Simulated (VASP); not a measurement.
# N on the Si site in a supercell of TiSi2, part 5 of 6

Wanted: what N on the Si site costs in TiSi2 and how the lattice relaxes round it. The start is a computed cell from the Materials Project.

VASP 6.6.1, plane waves and PAW; the level of theory is named at each step.

So far. Step 6 (Reference Ti): The run ended after 9 ionic steps, 0.012 eV below its first step, once forces and stress met EDIFFG = -0.02. Step 6 (Reference Ti): Energy at zero smearing: -15.52298 eV.

**7. The defect cell**

This step: PBE, no spin polarisation; plane waves and PAW (Ti, N, Si) (VASP 6.6.1).

System of this step: Ti12Si23N. The cell holds 36 atoms: 12 Ti, 1 N and 23 Si. Cell: a = 7.851 Å, b = 7.851 Å, c = 10.643 Å, α = 76.9°, β = 76.9°, γ = 118.8°. It derives from TiSi2. Nearest the centre at fractional (0.875, 0.375, 0.125): N13 at 0.00 Å, Si19 at 2.52 Å, Si21 at 2.52 Å, Si24 at 2.52 Å, Si20 at 2.52 Å, Ti6 at 2.67 Å, Ti3 at 2.67 Å, Ti7 at 2.67 Å.

The host is treated as a metal, since its gap is under 0.3 eV or closed. The run keeps 2 symmetry operations, which cuts the number of k-points but bars distortions that break them. The atoms relax at the host's fixed cell.

Contents of INCAR:

```
SYSTEM = Ti12Si23N
PREC = Normal
ENCUT = 400
EDIFF = 1E-05
NELM = 120
ISMEAR = 1
SIGMA = 0.2
LREAL = Auto
ALGO = Fast
GGA = PE
NBANDS = 100
LASPH = .TRUE.
LORBIT = 11
LWAVE = .FALSE.
LCHARG = .TRUE.
KPAR = 4
IBRION = 2
NSW = 50
ISIF = 2
EDIFFG = -0.03
POTIM = 0.4
MAXMIX = 40
ISYM = 2
```

Contents of POSCAR:

```
Ti12Si23N
1.0
    1.7737668717      6.7567281336      3.5824344540
    1.7737668717     -6.7567281336      3.5824344540
   10.6426012302      0.0000000000      0.0000000000
Ti N Si
12 1 23
Direct
    0.5220695200      0.7279304800      0.1250000000
    0.5220695200      0.7279304800      0.4583333300
    0.0220695200      0.2279304800      0.2916666700
    0.5220695200      0.7279304800      0.7916666700
    0.0220695200      0.2279304800      0.6250000000
    0.0220695200      0.2279304800      0.9583333300
    0.9779304800      0.7720695200      0.0416666700
    0.9779304800      0.7720695200      0.3750000000
    0.4779304800      0.2720695200      0.2083333300
    0.9779304800      0.7720695200      0.7083333300
    0.4779304800      0.2720695200      0.5416666700
    0.4779304800      0.2720695200      0.8750000000
    0.8745633800      0.3754366200      0.1250000000
    0.8745633800      0.3754366200      0.4583333300
    0.3745633800      0.8754366200      0.2916666700
    0.8745633800      0.3754366200      0.7916666700
    0.3745633800      0.8754366200      0.6250000000
    0.3745633800      0.8754366200      0.9583333300
    0.6254366200      0.1245633800      0.0416666700
    0.6254366200      0.1245633800      0.3750000000
    0.1254366200      0.6245633800      0.2083333300
    0.6254366200      0.1245633800      0.7083333300
    0.1254366200      0.6245633800      0.5416666700
    0.1254366200      0.6245633800      0.8750000000
    0.1843737400      0.0656262600      0.1250000000
    0.1843737400      0.0656262600      0.4583333300
    0.6843737400      0.5656262600      0.2916666700
    0.1843737400      0.0656262600      0.7916666700
    0.6843737400      0.5656262600      0.6250000000
    0.6843737400      0.5656262600      0.9583333300
    0.3156262600      0.4343737400      0.0416666700
    0.3156262600      0.4343737400      0.3750000000
    0.8156262600      0.9343737400      0.2083333300
    0.3156262600      0.4343737400      0.7083333300
    0.8156262600      0.9343737400      0.5416666700
    0.8156262600      0.9343737400      0.8750000000
```

Contents of KPOINTS:

```
Automatic mesh
0
Gamma
4 4 3
0 0 0
```

Potentials, in the order of the species: Ti, N and Si (PBE family, release 64).

Launch:

```sh
> mpirun -np 4 vasp_std
```

Output:

```text
[banner, memory and clock lines left out]
running    4 mpi-ranks, on    1 nodes
 distrk:  each k-point on    1 cores,    4 groups
 distr:  one band on    1 cores,    1 groups

 POSCAR found type information on POSCAR TiN Si
 POSCAR found :  3 types and      36 ions
 LDA part: xc-table for (Slater+PW92), standard interpolation
 POSCAR, INCAR and KPOINTS ok, starting setup
 FFT: planning ... GRIDC
 FFT: planning ... GRID_SOFT
 FFT: planning ... GRID
 WAVECAR not read
 entering main loop
       N       E                     dE             d eps       ncg     rms          rms(c)
DAV:   1     0.802403915779E+03    0.80240E+03   -0.41625E+04  3400   0.103E+03
DAV:   2    -0.105554852049E+03   -0.90796E+03   -0.86653E+03  3400   0.273E+02
DAV:   3    -0.258619202760E+03   -0.15306E+03   -0.14588E+03  4872   0.971E+01
DAV:   4    -0.268168803300E+03   -0.95496E+01   -0.92984E+01  4680   0.241E+01
DAV:   5    -0.268416621705E+03   -0.24782E+00   -0.24617E+00  4400   0.404E+00    0.584E+01
RMM:   6    -0.245476104317E+03    0.22941E+02   -0.19300E+02  3434   0.419E+01    0.148E+01
RMM:   7    -0.245004457563E+03    0.47165E+00   -0.37216E+01  3407   0.206E+01    0.170E+01
RMM:   8    -0.243828771498E+03    0.11757E+01   -0.10338E+01  3585   0.675E+00    0.830E+00
RMM:   9    -0.243551763769E+03    0.27701E+00   -0.43063E+00  3447   0.700E+00    0.902E+00
RMM:  10    -0.243655039435E+03   -0.10328E+00   -0.26208E+00  3459   0.399E+00    0.551E+00
RMM:  11    -0.243483175061E+03    0.17186E+00   -0.39336E+00  3590   0.688E+00    0.265E+00
RMM:  12    -0.243408361897E+03    0.74813E-01   -0.38799E-01  3430   0.192E+00    0.159E+00
RMM:  13    -0.243339558216E+03    0.68804E-01   -0.99404E-02  3434   0.859E-01    0.107E+00
RMM:  14    -0.243320943472E+03    0.18615E-01   -0.96220E-02  3450   0.649E-01    0.503E-01
RMM:  15    -0.243323361395E+03   -0.24179E-02   -0.87055E-02  3645   0.525E-01    0.354E-01
RMM:  16    -0.243322237008E+03    0.11244E-02   -0.10504E-02  3446   0.342E-01    0.228E-01
RMM:  17    -0.243321990436E+03    0.24657E-03   -0.31619E-03  3643   0.116E-01    0.102E-01
RMM:  18    -0.243321801174E+03    0.18926E-03   -0.76481E-04  3577   0.758E-02    0.519E-02
RMM:  19    -0.243321805931E+03   -0.47578E-05   -0.55727E-04  3598   0.488E-02    0.338E-02
RMM:  20    -0.243321809587E+03   -0.36554E-05   -0.11895E-04  3187   0.313E-02    0.292E-02
RMM:  21    -0.243321799897E+03    0.96901E-05   -0.43599E-05  2722   0.146E-02
   1 F= -.24332180E+03 E0= -.24331525E+03  d E =-.243322E+03
 curvature:   0.00 expect dE= 0.000E+00 dE for cont linesearch  0.000E+00
 trial: gam= 0.00000 g(F)=  0.117E+00 g(S)=  0.000E+00 ort = 0.000E+00 (trialstep = 0.100E+01)
 search vector abs. value=  0.117E+00
 bond charge predicted
       N       E                     dE             d eps       ncg     rms          rms(c)
DAV:   1    -0.243409415945E+03   -0.87606E-01   -0.21937E+00  3856   0.356E+00    0.494E-01
RMM:   2    -0.243421444705E+03   -0.12029E-01   -0.10671E-01  3400   0.108E+00    0.588E-01
RMM:   3    -0.243419948587E+03    0.14961E-02   -0.23532E-02  3545   0.488E-01    0.375E-01
RMM:   4    -0.243416906340E+03    0.30422E-02   -0.10721E-02  3494   0.314E-01    0.221E-01
RMM:   5    -0.243416357677E+03    0.54866E-03   -0.14433E-02  3576   0.296E-01    0.113E-01
RMM:   6    -0.243416854652E+03   -0.49697E-03   -0.51110E-03  3879   0.139E-01    0.120E-01
RMM:   7    -0.243416535006E+03    0.31965E-03   -0.64775E-04  3440   0.728E-02    0.709E-02
RMM:   8    -0.243416442190E+03    0.92816E-04   -0.72738E-04  3472   0.579E-02    0.292E-02
RMM:   9    -0.243416456962E+03   -0.14771E-04   -0.33876E-04  3778   0.338E-02    0.229E-02
RMM:  10    -0.243416467272E+03   -0.10310E-04   -0.57039E-05  2837   0.163E-02    0.255E-02
RMM:  11    -0.243416449435E+03    0.17837E-04   -0.56632E-05  2935   0.222E-02    0.801E-03
RMM:  12    -0.243416451374E+03   -0.19390E-05   -0.29097E-05  2555   0.941E-03
   2 F= -.24341645E+03 E0= -.24341027E+03  d E =-.946515E-01
[... from here on, the cycles between the ionic steps are left out ...]
   3 F= -.24347536E+03 E0= -.24346984E+03  d E =-.153557E+00
   4 F= -.24349399E+03 E0= -.24348853E+03  d E =-.186359E-01
   5 F= -.24350573E+03 E0= -.24350040E+03  d E =-.303745E-01
   6 F= -.24351312E+03 E0= -.24350804E+03  d E =-.739176E-02
   7 F= -.24351709E+03 E0= -.24351247E+03  d E =-.113589E-01
   8 F= -.24352235E+03 E0= -.24351793E+03  d E =-.525845E-02
   9 F= -.24352736E+03 E0= -.24352360E+03  d E =-.102712E-01
  10 F= -.24353311E+03 E0= -.24352955E+03  d E =-.575116E-02
  11 F= -.24353651E+03 E0= -.24353336E+03  d E =-.914861E-02
  12 F= -.24354167E+03 E0= -.24353879E+03  d E =-.516427E-02
  13 F= -.24354226E+03 E0= -.24353951E+03  d E =-.574898E-02
  14 F= -.24354413E+03 E0= -.24354161E+03  d E =-.186608E-02
  15 F= -.24354414E+03 E0= -.24354164E+03  d E =-.188290E-02
 curvature:  -3.04 expect dE=-0.140E-02 dE for cont linesearch -0.129E-05
 trial: gam= 0.34803 g(F)=  0.461E-03 g(S)=  0.000E+00 ort =-0.347E-04 (trialstep = 0.259E+01)
 search vector abs. value=  0.783E-03
 bond charge predicted
       N       E                     dE             d eps       ncg     rms          rms(c)
DAV:   1    -0.243544205932E+03   -0.64242E-04   -0.19780E-01  3480   0.135E+00    0.134E-01
RMM:   2    -0.243544859022E+03   -0.65309E-03   -0.62705E-03  3406   0.258E-01    0.131E-01
RMM:   3    -0.243544853734E+03    0.52873E-05   -0.15054E-03  3718   0.104E-01    0.585E-02
RMM:   4    -0.243544822950E+03    0.30785E-04   -0.36071E-04  3607   0.531E-02    0.281E-02
RMM:   5    -0.243544824275E+03   -0.13256E-05   -0.69211E-05  3353   0.274E-02
  16 F= -.24354482E+03 E0= -.24354235E+03  d E =-.682190E-03
 trial-energy change:   -0.000682  1 .order   -0.000631   -0.001162   -0.000101
 step:   2.7779(harm=  2.8359)  dis= 0.00697  next Energy=  -243.544828 (dE=-0.686E-03)
 reached required accuracy - stopping structural energy minimisation
```

Elapsed: 11 min, on 4 MPI ranks of Intel Xeon 6975P-C (Granite Rapids), shared host; peak memory 2.4 GiB; 46 min of CPU time.

From OUTCAR (step 7):

```text
   NELECT =     145.0000    total number of electrons

 E-fermi :   7.9220

 k-point     1 :       0.0000    0.0000    0.0000
  band No.  band energies     occupation
    ...
     68       6.5810      2.00000
     69       6.6793      2.00000
     70       6.9030      2.00000
     71       7.3026      2.00011
     72       7.5347      2.01952
     73       8.3010     -0.02212
     74       8.4097     -0.00303
     75       8.5613     -0.00006
     76       8.5977     -0.00002
     77       8.7323     -0.00000
    ...

  Total       -8.2002380     -0.5887629     -5.8706170      0.0000000      0.0000000     -0.5853107
  in kB      -25.5002570     -1.8308743    -18.2558412      0.0000000      0.0000000     -1.8201391
  external PRESSURE =     -15.1956575 kB  Pullay stress =       0.0000000 kB

 POSITION                                       TOTAL-FORCE (eV/Angst)
 -----------------------------------------------------------------------------------
      3.54753     -1.40432      4.47804        -0.000000     -0.010057     -0.000000
      7.08003     -1.39413      4.46298         0.008281     -0.006410      0.005059
      3.45928     -1.43547      0.87130        -0.001251     -0.006446      0.005119
     10.65764     -1.39413      4.49311        -0.008281     -0.006410     -0.005059
      7.09507     -1.40304      0.89561        -0.000000      0.009673     -0.000000
     10.73085     -1.43547      0.91992         0.001251     -0.006446     -0.005119
      3.54611      1.35671      6.29536         0.002174      0.001602     -0.001102
      7.08825      1.38034      6.25608        -0.001848     -0.002863      0.000306
      3.54896      1.35671      2.66072        -0.002174      0.001602      0.001102
     10.64468      1.37414      6.26837         0.004870      0.002589      0.001872
      7.09298      1.37414      2.68772        -0.004870      0.002589     -0.001872
     10.64942      1.38034      2.70001         0.001848     -0.002863     -0.000306
      3.54753      3.63059      4.47804         0.000000     -0.001258     -0.000000
      7.05785      3.36705      4.46688        -0.000544      0.000279      0.000610
      5.28041     -3.39708      4.44429         0.003238      0.000049     -0.003292
     10.67982      3.36705      4.48921         0.000544      0.000279     -0.000610
      8.86883     -3.39413      4.47804        -0.000000      0.003031     -0.000000
     12.45726     -3.39708      4.51180        -0.003238      0.000049      0.003292
      1.89521      3.37733      2.77978        -0.009813      0.003611     -0.002913
      5.23199      3.37776      2.71217         0.002900      0.002113      0.009862
      3.42609     -3.37940      2.59387         0.009813      0.003611      0.002913
      8.87396      3.37375      2.69597        -0.000661     -0.000544      0.001737
      7.08994     -3.38298      2.67769         0.000661     -0.000544     -0.001737
     10.73191     -3.37897      2.66148        -0.002900      0.002113     -0.009862
[...]
-----------------------------------------------------------------------------------
    total drift:                                0.000000     -0.008088      0.000000

  FREE ENERGIE OF THE ION-ELECTRON SYSTEM (eV)
  ---------------------------------------------------
  free  energy   TOTEN  =      -243.5448242753 eV

  energy  without entropy=     -243.5373997024  energy(sigma->0) =     -243.54234942

[... 7 parts as in an earlier step ...]

[... 11 further parts left out ...]
```

This run has no spin polarisation, so a moment on Ti, if there is one, isn't seen. Its electron count is odd, so without a moment it is a metal by construction. The run keeps the 2 symmetry operations of its start, so it cannot find a distortion of lower symmetry.

Step by step:

| step | energy less that of the first step (eV) | largest force (eV/Å) |
| --- | --- | --- |
| 1 | 0.0000 | 0.6785 |
| 2 | -0.0947 | 0.4567 |
| 3 | -0.1536 | 0.1990 |
| 4 | -0.1722 | 0.1519 |
| 5 | -0.1839 | 0.1522 |
| 6 | -0.1913 | 0.1463 |
| 7 | -0.1953 | 0.1303 |
| 8 | -0.2005 | 0.1253 |
| 9 | -0.2056 | 0.1051 |
| 10 | -0.2113 | 0.0852 |
| 11 | -0.2147 | 0.0753 |
| 12 | -0.2199 | 0.0432 |
| 13 | -0.2205 | 0.0572 |
| 14 | -0.2223 | 0.0320 |
| 15 | -0.2223 | 0.0328 |
| 16 | -0.2230 | 0.0163 |

The atoms that moved most (Å):

| atom | dx | dy | dz | length |
| --- | --- | --- | --- | --- |
| N13 | 0.000 | 0.258 | 0.000 | 0.258 |
| Si21 | -0.121 | -0.007 | -0.093 | 0.153 |
| Si19 | 0.121 | -0.007 | 0.093 | 0.153 |
| Ti6 | 0.088 | -0.045 | 0.024 | 0.102 |
| Ti3 | -0.088 | -0.045 | -0.024 | 0.102 |
| Si24 | 0.089 | -0.007 | -0.025 | 0.093 |
| Si20 | -0.089 | -0.007 | 0.025 | 0.093 |
| Si30 | 0.028 | 0.045 | 0.017 | 0.055 |

The relaxed structure:

```xyz
36
Lattice="1.7738 6.7567 3.5824 1.7738 -6.7567 3.5824 10.6426 0.0000 0.0000" Properties=species:S:1:pos:R:3 pbc="T T T"
Ti    3.5475   -1.4043    4.4780
Ti    7.0800   -1.3941    4.4630
Ti    3.4593   -1.4355    0.8713
Ti   10.6576   -1.3941    4.4931
Ti    7.0951   -1.4030    0.8956
Ti   10.7309   -1.4355    0.9199
Ti    3.5461    1.3567    6.2954
Ti    7.0882    1.3803    6.2561
Ti    3.5490    1.3567    2.6607
Ti   10.6447    1.3741    6.2684
Ti    7.0930    1.3741    2.6877
Ti   10.6494    1.3803    2.7000
N     3.5475    3.6306    4.4780
Si    7.0578    3.3670    4.4669
Si    5.2804   -3.3971    4.4443
Si   10.6798    3.3670    4.4892
Si    8.8688   -3.3941    4.4780
Si   12.4573   -3.3971    4.5118
Si    1.8952    3.3773    2.7798
Si    5.2320    3.3778    2.7122
Si    3.4261   -3.3794    2.5939
Si    8.8740    3.3737    2.6960
Si    7.0899   -3.3830    2.6777
Si   10.7319   -3.3790    2.6615
Si    1.7738    0.7974    0.8956
Si    5.3200    0.7973    0.8814
Si    5.2933    0.8470    4.4612
Si    8.8701    0.7973    0.9098
Si    8.8688    0.7743    4.4780
Si   12.4444    0.8470    4.4948
Si    1.7855   -0.7645    2.7233
Si    5.2893   -0.7988    2.6722
Si    5.3096   -0.7645    6.2327
Si    8.8901   -0.8267    2.6839
Si    8.8476   -0.8267    6.2722
Si   12.4484   -0.7988    6.2839
```

This step gave:

```yaml
electronic_cycles: 130
electrons: 145
free_energy_toten: -243.5448 eV
energy_at_zero_smearing: -243.5423 eV
fermi_energy: 7.922 eV
```

Valence density in the ab plane at fractional z = 0.125, through the centre, with atoms of Ti and N and Si within 0.45 Å of it. It is the smooth field of the valence electrons, not physical close to the nuclei.

Values in e/Å³, 12 rows by 16 columns, each cell a mean:
```
0.4 0.4 0.4 0.3 0.2 0.1 0.2 0.2 0.3 0.3 0.2 0.2 0.3 0.4 0.4 0.3
0.2 0.2 0.2 0.2 0.1 0.1 0.2 0.2 0.3 0.3 0.2 0.2 0.3 0.3 0.3 0.2
0.2 0.2 0.3 0.3 0.3 0.2 0.2 0.4 0.8 0.7 0.3 0.2 0.2 0.2 0.2 0.2
0.3 0.4 0.4 0.4 0.4 0.2 0.3 0.7 1.0 0.5 0.2 0.2 0.2 0.2 0.3 0.3
0.3 0.3 0.3 0.3 0.2 0.2 0.2 0.3 0.3 0.2 0.2 0.2 0.2 0.2 0.2 0.2
0.3 0.2 0.2 0.2 0.2 0.3 0.3 0.2 0.2 0.2 0.2 0.2 0.1 0.1 0.2 0.2
0.5 0.2 0.2 0.3 0.4 0.4 0.3 0.2 0.2 0.2 0.2 0.1 0.1 0.4 1.2 1.3
0.4 0.2 0.3 0.4 0.4 0.4 0.3 0.2 0.3 0.3 0.1 0.1 0.4 1.9 3.4 2.1
0.2 0.2 0.3 0.4 0.4 0.3 0.2 0.2 0.3 0.2 0.2 0.2 0.6 1.5 1.6 0.6
0.2 0.2 0.3 0.4 0.4 0.3 0.2 0.2 0.3 0.3 0.3 0.3 0.3 0.3 0.2 0.2
0.3 0.3 0.3 0.1 0.4 0.3 0.2 0.2 0.4 0.4 0.3 0.2 0.2 0.2 0.3 0.3
0.4 0.4 0.1 0.2 0.3 0.2 0.2 0.3 0.4 0.4 0.3 0.2 0.2 0.4 0.4 0.4
```
Columns run along a (7.9 Å), rows up along b (7.9 Å). Atoms in or near the plane, at fractional coordinates: Ti at (0.52, 0.73), N at (0.89, 0.36), Si at (0.18, 0.07).

The run ended after 16 ionic steps, 0.223 eV below its first step, once the forces on the free atoms met EDIFFG = -0.03.

The 8 first neighbours (Si and Ti) lie 2.60 Å from the site on average (2.52 to 2.67) in the perfect crystal and 2.53 Å on average from the atom on it after the relaxation (-2.4 %, spread from 2.38 to 2.91 Å).

**8. Putting the energies together**

This step: point defect, PBE; plane waves and PAW (VASP 6.6.1).

No new run; the numbers come from the runs before.

This step gave:

- formation energy of the neutral defect: 2.839 eV
- host formation enthalpy: -0.5600 eV/atom

Formation energy:

| formation energy (eV) | largest move (Å) |
| --- | --- |
| 2.839 | 0.2581 |

E_f is E(defect cell) less E(perfect cell), corrected for the atoms exchanged with their references.

References, in eV an atom: N -8.312 (N2 molecule), Si -5.425 (crystal Fd-3m) and Ti -7.761 (crystal P6_3/mmc). They were run at the supercell's cutoff and functional, without U, and count both elements from their own phases.

(Part 5 of 6 ends here.)

[Lines on the potential files, build, host, timing and source positions are cut from VASP's logs without a mark.]

[Logs are printed without paths, hosts, clocks, repeated set-up lines and the standing remarks that a program may print on its own settings, such as how far it seeks lower states.]

[Hosts, paths, dates, database ids (printed as entryN), source tags and the programs' standing remarks are cut or masked in the printed files.]

[In band tables of VASP the shares of atoms and orbitals are scaled to a sum of 1 inside the atoms' spheres.]

[Runs that stopped without an error message from VASP are left out.]
